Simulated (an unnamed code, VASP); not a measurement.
This is a calculation of HfN for VASP 6.6.1.

Contents of INCAR:

```
  PREC = Accurate
  ENCUT = 520
  EDIFF = 1E-6
  ISMEAR = -1
  SIGMA = 0.05
  LREAL = F
  LASPH = T
  NELM = 80
  ALGO = Normal
  ISIF = 2
  LWAVE = F
  LCHARG = F
  GGA = PE
  NBANDS = 14
```

KPOINTS

```
regular mesh
0
Gamma
  9 9 9
```

POSCAR

```
HfN
1.0
    2.8804368117      0.0000000000      0.0000000000
    0.0000000000      2.8804368117      0.0000000000
    0.0000000000      0.0000000000      2.8804368117
Hf N
1 1
Direct
    0.5000000000      0.5000000000      0.5000000000
    0.0000000000      0.0000000000      0.0000000000
```

Potentials or basis: VASP PAW PBE potentials, release 64 (Hf_pv, N).

The run is started by

```sh
$ cat potpaw_PBE.64/Hf_pv/POTCAR potpaw_PBE.64/N/POTCAR > POTCAR
$ mpirun -np 1 vasp_std > vasp.out
```

**Question.** Set up the same calculation for the unnamed code. Potentials there: unnamed-code PAW.

**Answer.** As run (the cutoff follows the program's own potentials):

Contents of input.yaml:

```yaml
crystal:
  lattice:
    - [2.8804368117, 0.0, 0.0]
    - [0.0, 2.8804368117, 0.0]
    - [0.0, 0.0, 2.8804368117]
  atoms:
    - { symbol: Hf, position: [0.5, 0.5, 0.5] }
    - { symbol: "N", position: [0.0, 0.0, 0.0] }
hamiltonian:
  xc: pbe
  pseudopotentials: { kind: paw }
kpoints:
  mp_grid: { grid: [9, 9, 9] }
scf:
  occupations: { method: fermi_dirac, width: 0.05 }
output:
  forces: true
  stress: true
  eigenvalues: true
```

Potentials or basis: unnamed-code PAW.

Launch:

```bash
$ dft run input.yaml --threads 1 --pin off --max-ram 3584MiB --backend cpu --events-out ev --progress --plain --runs-dir out
```

Both were run:

|  | VASP | unnamed code | unnamed code less VASP |
| --- | --- | --- | --- |
| gap on the k mesh at the Fermi level (eV) | none | none | - |
| pressure (GPa) | -14.2 | -11.9 | +2.21 |

A gap of «none» marks a metal or a gap that the smearing closes. With one functional, cell and mesh, what is left measures potentials, basis and numerics. The two sets of potentials don't hold the same shells in valence.

Caveats: the pressure holds a Pulay correction of +0.4 GPa for the finite cutoff (unnamed code). The runs have no spin-orbit coupling, so splittings on Hf are missing.

Cost of the runs:

|  | VASP | unnamed code |
| --- | --- | --- |
| wall time | not given | 1.1 s |
| run on | 1 core | 1 thread |
| processor | Intel Xeon 6975P-C (Granite Rapids) | Intel Xeon at 2.3 GHz |
| launch command | `mpirun -np 1 vasp_std > vasp.out` | `dft run input.yaml --threads 1 --pin off --max-ram 3584MiB --backend cpu --events-out ev --progress --plain --runs-dir out` |

Each run was timed once on a shared host, so it is rough. A time includes anything else that the run computed. The unnamed code was a development build.
